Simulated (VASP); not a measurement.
Crystal: TiTe.

```
CELL_PARAMETERS angstrom
0.00000 3.31060 3.31060
3.31060 0.00000 3.31060
3.31060 3.31060 0.00000
ATOMIC_POSITIONS crystal
Ti 0.00000 0.00000 0.00000
Te 0.25000 0.25000 0.25000
```

The cell comes from a database or a generator and needn't be the stable form of this composition.

Base run:

```yaml
Program: VASP 6.6.1
Functional: PBEsol
Potentials_or_basis: VASP PAW PBE potentials, release 64 (Ti_sv, Te)
Cutoff: 520 eV
k_mesh: 7 × 7 × 7
Occupations: gaussian, width 0.02 eV
Spin: no spin polarisation
```

Its results: band gap on the k mesh none (metal or under the smearing width); pressure -8.0 GPa.

The run is repeated on the same cell with these changes: functional from PBEsol to PBE. What comes out?

Band gap on the k mesh none (metal or under the smearing width); pressure -6.3 GPa.

PBE binds less tightly than PBEsol, so the same cell stands under more pressure.

Caveats: the PAW data sets were made with another functional, which shifts forces and pressure a little (some runs).

Cost: of two timed runs behind this (inputs of 2 atoms), the shorter took 19 s of wall time and the longer 45 s, on one MPI rank of Intel Xeon Platinum 8375C (Ice Lake) or Intel Xeon Platinum 8559C (Emerald Rapids). Launch command: `mpirun -np 1 vasp_std > vasp.out`. The hosts were shared with other jobs, which can slow a run.
